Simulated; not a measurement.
# CeN (I4/mmm): relaxation of the atoms with PBE

Aim: the relaxation of the atoms of CeN with PBE.

Program: an electronic-structure code. These are calculated values, not measurements. Logs are shortened: lines on timing, memory, paths and dates and some standing lists are left out, and cuts for length are marked.

**1. The cell of the first run**

The structure is tetragonal, space group I4/mmm (No. 139). Conventional cell: a = 3.472 Å, b = 3.472 Å, c = 5.011 Å, α = 90.00°, β = 90.00°, γ = 90.00°. Ce (site symmetry 4/mmm) has 6 N at 2.46 to 2.51 Å as nearest neighbours. Around N (site symmetry 4/mmm) lie 6 Ce at 2.46 to 2.51 Å.

The cell was built by a generator and isn't the measured one.

**2. Relaxation of the atoms, PBE, collinear spin, ferromagnetic start (strained by -2 %)**

File input.yaml:

```yaml
crystal:
  lattice:
    - [0.0, 2.455392499, 2.50550255]
    - [2.455392499, 0.0, 2.50550255]
    - [2.455392499, 2.455392499, 0.0]
  atoms:
    - { symbol: Ce, position: [0.5, 0.5, 0.5], spin: 1.0 }
    - { symbol: "N", position: [0.0, 0.0, 0.0] }
hamiltonian:
  xc: pbe
  pseudopotentials: { kind: paw }
magnetization:
  spin_polarized: true
kpoints:
  mp_grid: { grid: [7, 7, 7] }
scf:
  occupations: { method: fermi_dirac, width: 0.05 }
output:
  forces: true
  stress: true
  eigenvalues: true
  write_density: true
  write_potential: true
  elf: true
  volumetric_format: npy
relax:
  f_tol: 0.01
  max_steps: 40
```

Potentials or basis: built-in PAW.

Run with:

```bash
dft run input.yaml --threads 2 --pin off --max-ram 5632MiB --backend cpu --events-out ev --progress --plain --runs-dir out
```

The program printed:

```text
Warning: output.stress: scf.convergence.dr2_threshold = 1e-7 eV (the SCF's general default) is looser than the 2e-10 eV advised for a printed stress (1e-10 eV for each atom of the cell: 2). What an SCF threshold leaves in a stress goes as its square root, and in the free energy as the threshold itself, and one threshold admits the most on a small cell: of the crystals measured, under no hybrid functional and no lock of the moments, on runs that ended without the residual-converged pass, on stresses that held no estimate of that error, the worst erred by over 100 MPa in a component at 1e-7 eV an atom and by under 5 at 1e-10. Every solve of this run answers to scf.convergence.dr2_threshold, and the tensor of one is reported: a single SCF on the reported geometry and on this run's grids (its basis.xc_grid and basis.ecutrho_ratio typed), with scf.convergence.dr2_threshold at 2e-10 eV or tighter, prints it and tightens no other solve. Else set scf.convergence.dr2_threshold to 2e-10 eV or tighter. The threshold is an SCF's pass mark: one that does not reach it within its budget of iterations ends unconverged, or closes short of it on a stop that the run arms, and scf.convergence.dr2_threshold's page says what that costs each kind of run
Warning: RAYON_NUM_THREADS=2 ignored (pool sized by the plan → 2); use --threads N
band count auto-derived: 19 (N_el = 17.0; filled up to band 9; 13 by the electrons, moments and atoms)
Engine: dft, aarch64-unknown-linux-gnu
Pseudopotentials: kind: paw
Pseudopotential: Ce, paw, valence charge 12, recommended cutoff 420 eV (normal), Ce.paw
Pseudopotential: N, paw, valence charge 5, recommended cutoff 420 eV (normal), N.paw
Functional definition: PBE
  parameter kappa = 0.804
  parameter beta = 0.06672455060314922
  exchange = pbe_x(kappa = kappa, mu = beta*pi^2/3)
  correlation = pbe_c(beta = beta)
Crystal: 2 atoms, lattice volume = 30.211 Å³
Basis set: ecut = 420 eV, 577 PW (Γ), exchange–correlation on 48×48×48 points (8 copies of the dense FFT grid, shifted against one another)
Bands: 19, of which v1, the nominal top of the filled ones, is band 9 counted from 1 (8 counted from 0)
Symmetry: 16 space group operations
Space group: I4/mmm (ITA 139), of the structure as read, at distance tolerance 3.1e-5 Å
Magnetic group: BNS 139.531 (UNI 1191), of the structure as read, at distance tolerance 3.1e-5 Å
k-points: 40 of 343
Non-local potential: Ce, projectors of the file, l = 0: 3, l = 1: 2, l = 2: 2, l = 3: 3
Non-local potential: N, projectors of the file, l = 0: 2, l = 1: 2, l = 2: 1
PAW form: soft (Blöchl's): semilocal exchange-correlation on the pseudo side does not see the compensation charge
PAW one-centre angular grid: Ce, 590 points (default); XC on 64 Gauss nodes
PAW one-centre angular grid: N, 110 points (default); XC on 64 Gauss nodes
Initial density: superposition of atomic densities (chi_scale 0.1, normalization cell, long waves kept (reshape's long-wave potential 0.00 eV rms))
Starting moments: Σ|m| = 1 μB on 1 of 2 sites
Initial wavefunctions: pseudopotential atomic-orbital guess
Functional: x = pbe(κ = 0.804, μ = 0.2195149727645171), c = pbe(β = 0.06672455060314922)
SCF iter   1: F=—  HF=-6964.205530 eV  |F-HF|=—  |Δ(HF+E_count)|=         —  Δρ=1.16e-1 (↑1.16e-1 ↓9.85e-2)  dr2=7.11e0  dr2_m=4.63e-1  M=0.138 μB ∫|m|=0.169 μB  β_m=0.30  ethr=3.10e-3  ⟨swp⟩=5.6  Hψ=7222  notcnv=0  defer=4
Mixer restart at iter 1: flushing history
preconditioner: auto → none  [metal: Δε(μ)=0.025 eV  Ē_g=12.918 eV  σ=0.050 eV  W_gap=0.12  n_scr=8 (ndim 8)  ℏωp=26.2 eV  f_vac=0.003  D(μ)=2.02/eV (n_scr^D=14)  sad-step TF]
SCF iter   2: F=—  HF=-6963.232509 eV  |F-HF|=—  |Δ(HF+E_count)|=   9.73e-1  Δρ=7.89e-2 (↑7.89e-2 ↓6.89e-2)  dr2=2.72e0  dr2_m=2.34e-1  M=0.115 μB ∫|m|=0.144 μB  β_m=0.56  ethr=3.10e-3  ⟨swp⟩=3.2  Hψ=4250  notcnv=0  defer=106
SCF iter   3: F=—  HF=-6962.500216 eV  |F-HF|=—  |Δ(HF+E_count)|=   7.32e-1  Δρ=2.15e-2 (↑2.05e-2 ↓2.15e-2)  dr2=5.63e-1  dr2_m=5.63e-3  M=0.089 μB ∫|m|=0.110 μB  β_m=0.48  ethr=3.10e-3  ⟨swp⟩=4.1  Hψ=4147  notcnv=0  defer=106
SCF iter   4: F=—  HF=-6962.379753 eV  |F-HF|=—  |Δ(HF+E_count)|=   1.20e-1  Δρ=1.01e-2 (↑6.78e-3 ↓1.01e-2)  dr2=4.58e-2  dr2_m=2.22e-3  M=0.065 μB ∫|m|=0.084 μB  β_m=0.72  ethr=3.10e-3  ⟨swp⟩=2.8  Hψ=2803  notcnv=0  defer=63
SCF iter   5: F=—  HF=-6962.458185 eV  |F-HF|=—  |Δ(HF+E_count)|=   7.84e-2  Δρ=2.26e-3 (↑2.26e-3 ↓1.52e-3)  dr2=4.06e-3  dr2_m=3.71e-4  M=0.046 μB ∫|m|=0.059 μB  β_m=0.75  ethr=2.70e-4  ⟨swp⟩=3.4  Hψ=3739  notcnv=0  defer=58
SCF iter   6: F=—  HF=-6962.465621 eV  |F-HF|=—  |Δ(HF+E_count)|=   7.44e-3  Δρ=1.65e-3 (↑5.38e-4 ↓1.65e-3)  dr2=1.18e-3  dr2_m=1.27e-4  M=0.033 μB ∫|m|=0.042 μB  β_m=0.86  ethr=2.39e-5  ⟨swp⟩=2.2  Hψ=2564  notcnv=0  defer=55
SCF iter   7: F=—  HF=-6962.471260 eV  |F-HF|=—  |Δ(HF+E_count)|=   5.64e-3  Δρ=7.61e-4 (↑3.00e-4 ↓7.61e-4)  dr2=6.29e-5  dr2_m=6.12e-5  M=0.020 μB ∫|m|=0.026 μB  β_m=0.93  ethr=6.96e-6  ⟨swp⟩=2.6  Hψ=3062  notcnv=0  defer=57
SCF iter   8: F=—  HF=-6962.471994 eV  |F-HF|=—  |Δ(HF+E_count)|=   7.34e-4  Δρ=3.54e-4 (↑3.54e-4 ↓1.50e-4)  dr2=1.91e-5  dr2_m=1.45e-5  M=0.008 μB ∫|m|=0.010 μB  β_m=0.97  ethr=3.70e-7  ⟨swp⟩=3.0  Hψ=3332  notcnv=0  defer=56
SCF iter   9: F=—  HF=-6962.472886 eV  |F-HF|=—  |Δ(HF+E_count)|=   8.92e-4  Δρ=1.85e-4 (↑1.85e-4 ↓3.17e-5)  dr2=1.02e-5  dr2_m=2.29e-6  M=0.004 μB ∫|m|=0.004 μB  β_m=0.98  ethr=1.12e-7  ⟨swp⟩=2.4  Hψ=2144  notcnv=0  defer=56
SCF iter  10: F=—  HF=-6962.472914 eV  |F-HF|=—  |Δ(HF+E_count)|=   2.76e-5  Δρ=4.75e-5 (↑4.75e-5 ↓1.27e-5)  dr2=6.98e-7  dr2_m=1.58e-7  M=0.001 μB ∫|m|=0.001 μB  β_m=0.89  ethr=6.01e-8  ⟨swp⟩=2.0  Hψ=2278  notcnv=0  defer=56
SCF iter  11: F=—  HF=-6962.472915 eV  |F-HF|=—  |Δ(HF+E_count)|=   7.86e-7  Δρ=1.47e-5 (↑1.47e-5 ↓3.31e-6)  dr2=7.11e-8  dr2_m=1.55e-8  M=0.000 μB ∫|m|=0.000 μB  β_m=0.91  ethr=4.10e-9  ⟨swp⟩=2.0  Hψ=2234  notcnv=0  defer=56
iter 12 did not close the SCF: its close was put off for a magnetic moment that had not settled (scf_convergence_deferred on its scf_iter line)
SCF iter  12: F=-6962.472915 eV  HF=-6962.472915 eV  |F-HF|=1.06e-8  |Δ(HF+E_count)|=   1.16e-7  Δρ=3.73e-6 (↑3.73e-6 ↓2.39e-6)  dr2=1.16e-8  dr2_m=2.19e-10  M=0.000 μB ∫|m|=0.000 μB  β_m=0.95  ethr=4.18e-10  ⟨swp⟩=9.3  Hψ=9696  notcnv=0
iter 13 did not close the SCF: its close was put off for a magnetic moment that had not settled (scf_convergence_deferred on its scf_iter line)
SCF iter  13: F=-6962.472915 eV  HF=-6962.472915 eV  |F-HF|=2.78e-9  |Δ(HF+E_count)|=  4.88e-10  Δρ=1.83e-6 (↑1.83e-6 ↓1.36e-6)  dr2=2.97e-9  dr2_m=2.17e-11  M=0.000 μB ∫|m|=0.000 μB  β_m=0.98  ethr=6.83e-11  ⟨swp⟩=5.4  Hψ=6189  notcnv=0
SCF iter  14: F=-6962.472915 eV  HF=-6962.472915 eV  |F-HF|=1.73e-10  |Δ(HF+E_count)|=  3.84e-10  Δρ=3.96e-7 (↑3.96e-7 ↓3.75e-7)  dr2=1.80e-10  dr2_m=1.86e-13  M=-0.000 μB ∫|m|=0.000 μB  ethr=1.75e-11  ⟨swp⟩=4.9  Hψ=6262  notcnv=0
WARN: the starting moments were not kept: the SCF closed with an absolute magnetisation of 6.0e-7 μB, where they sum to 1 μB in size (1 site). That is at most 0.1 of that sum. Measured as dr2_m measures the in/out step, that magnetisation stands 1.8e-13 eV from none, at or under the dr2_threshold of 1.0e-7 eV: it is no larger than a step whose dr2_m would equal this threshold. The system may hold no moment; this SCF shows only that its start led to no more than that. To try another start: raise the starting moments (crystal.atoms[].spin, magnetization.per_species, magnetization.initial_magnetization, or on a non-collinear deck that types none of these the spinor_matrix: blocks that start its atoms; where the total moment is fixed, keep their sum and leave initial_magnetization as it is; typed ones take the place of any that the run laid by itself, positive ones on a crystal's lanthanoids without a Hubbard term where scf.initial_density.shell_occupations: [] is typed) or, if the notice of its spin-set hold's release reads "site moments contracting" or "site moments show no strong build", lengthen the hold (scf.mixing.spin_hold: { on: { confirm: 4 } }). Each may lead to a state that holds a moment. A second SCF, from the converged charge density, with the starting moments and any scf.initial_density.shell_occupations laid on it anew, would have followed, and was not run: the deck does not ask for one (magnetization.retry_lost_moments is false, the default). To let it run, set magnetization.retry_lost_moments: true and run the deck again, where that key's refused combinations let it; where memory then withholds it, that run's warning says so.
SCF 1 converged in 14 iterations: F = -6962.472915 eV  dr2 = 1.80e-10
relax step   1: F+E_penalty+E_count = -6962.47291479 eV  Δ(F+E_penalty+E_count) = +0.000e0 eV  max|allowed force component| = 5.206e-29 eV/Å  Δτ_max = 0.0000 Å  (14 SCF iters, accepted)
SCF converged after 14 iterations
Magnetization: -0.0000 μB (8.5000 up, 8.5000 down)
Absolute magnetization: 0.0000 μB (∫|ρ↑−ρ↓|, with the PAW one-centre terms)
Spin contamination: 0.0000 ħ² per cell (⟨S²⟩ above its minimum at these occupations)
Per-site moments (μB) at R_I (Å): [(-2.6939342860616065e-7, 1.0128494058374997), (-1.5769135291310868e-7, 1.0128494058374997)]
Free energy (F): -6962.472915 eV
Harris-Foulkes:  -6962.472915 eV  (|F-HF|=1.73e-10)
Internal energy: -6962.451986 eV  (E = F + TS)
E sigma→0 (E₀):  -6962.462450 eV
Entropy (-TS):   -0.020929 eV (-10.465 meV/atom)
Fermi energy:    16.243490 eV
--- Per-component energies (eV) ---
  E_band       = 63.171344
  E_kinetic    = 515.240165
  E_local      = -386.011008  (includes V_loc(G=0)·N_el)
  E_nonlocal   = -10.860074
  E_hartree    = 127.958569
  E_xc         = -290.545809
  E_vxc        = -333.467257  (∫ρ·V_xc dr)
  E_paw        = -5599.548091  (= ΣΔE_a)
  E_vpaw       = 22.352408  (= ΣTr[D̂ρ^β])
  E_aug_tail   = 0.000094  (compensation charges beyond the density's cutoff)
  E_ewald      = -1318.685831
  E_smearing   = -0.020929  (= −TS)
  E_closure    = 0.000000  (closes the sum)
  Σ components = -6962.472915   (vs F -6962.472915, Δ=0.00e0)
--- Forces (eV/Å), atoms counted from 1 ---
  atom   1  Ce     0.00000000     0.00000000     0.00000000
  atom   2  N     -0.00000000     0.00000000     0.00000000
  max |Σ_I F_I| component: 9.78e-29 eV/Å
--- Stress (GPa, compression-positive) ---
       12.931925       0.000000       0.000000
        0.000000      12.931925      -0.000000
        0.000000      -0.000000       8.195775
  P = ⅓ Tr σ = 11.3532 GPa (113.532 kbar)
--- Band table (eV; the first three rows and the last of 80) ---
  k-point 0 ↑: bands = ["-18.1371", "0.1354", "0.1354", "0.1629", "2.8123", "13.9819", "14.0833", "14.0833", "16.2787", "17.2216", "17.2277", "17.2277", "17.8940", "18.1170", "18.1170", "18.2731", "18.3793", "18.3793", "20.0659"]
  k-point 1 ↑: bands = ["-18.0676", "-0.7388", "0.1093", "0.1129", "3.5959", "13.4895", "13.6830", "13.7304", "16.1739", "16.9884", "17.0075", "17.2291", "17.4725", "17.6242", "17.7045", "18.8597", "18.9216", "19.0402", "21.2035"]
  k-point 2 ↑: bands = ["-17.9059", "-2.0354", "0.0212", "0.0524", "4.6576", "12.3947", "12.9797", "13.0110", "16.2680", "16.7834", "16.7998", "17.2039", "17.2218", "17.2328", "17.2519", "19.8362", "20.3511", "20.3582", "23.1511"]
  k-point 39 ↓: bands = ["-17.6485", "-1.8196", "-1.1337", "-0.5698", "2.9272", "14.0823", "14.3057", "15.2077", "15.3551", "16.7753", "16.8519", "16.9218", "16.9398", "17.0400", "17.7448", "18.1640", "23.1860", "23.3604", "23.9420"]
--- Relaxed structure (1 steps of the walk, 1 accepted, 0 SCFs on fresh bases) ---
  F+E_penalty+E_count = -6962.47291479 eV   max|allowed force component| = 5.206e-29 eV/Å
  atoms:
    - { symbol: Ce, position: [0.49999999999999994, 0.49999999999999994, 0.5] }
    - { symbol: N, position: [0.0, 0.0, 0.0] }
```

Run time: 3.2 s. Hardware: 2 threads of Arm Neoverse V2, shared host; peak memory 0.33 GiB.

Results:

```
Free energy             : -6962.4729 eV
Pressure after relaxing : 11.4 GPa
Band gap on the k mesh  : none (metal or under the smearing width)
Net moment              : 0.00 μB per cell
Absolute moment         : 0.00 μB per cell
```

Final structure:
```xyz
2
Lattice="0.0000 2.4554 2.5055 2.4554 0.0000 2.5055 2.4554 2.4554 0.0000" Properties=species:S:1:pos:R:3 pbc="T T T"
Ce    2.4554    2.4554    2.5055
N     0.0000    0.0000    0.0000
```

Levels at points of the mesh, in eV from the Fermi level:
Spin up:
| k point | band 5 | band 6 | band 7 | band 8 | band 9 | band 10 | band 11 | band 12 | band 13 | band 14 |
| --- | --- | --- | --- | --- | --- | --- | --- | --- | --- | --- |
| (0.00, 0.00, 0.00) | -13.43 | -2.26 | -2.16 | -2.16 | 0.04 | 0.98 | 0.98 | 0.98 | 1.65 | 1.87 |
Spin down:
| k point | band 5 | band 6 | band 7 | band 8 | band 9 | band 10 | band 11 | band 12 | band 13 | band 14 |
| --- | --- | --- | --- | --- | --- | --- | --- | --- | --- | --- |
| (0.00, 0.00, 0.00) | -13.43 | -2.26 | -2.16 | -2.16 | 0.04 | 0.98 | 0.98 | 0.98 | 1.65 | 1.87 |

Caveat: the magnetic or orbital state may not be the lowest; the relaxation stopped at its first step, so nothing moved; spin-orbit coupling is left out, which moves the levels of the heavy elements; without U or exact exchange the f levels are misplaced, which can close gaps and shift moments and volumes; the starting moments weren't kept; the thresholds are loose for stress. The state reached can hang on the start; a lower one may exist.
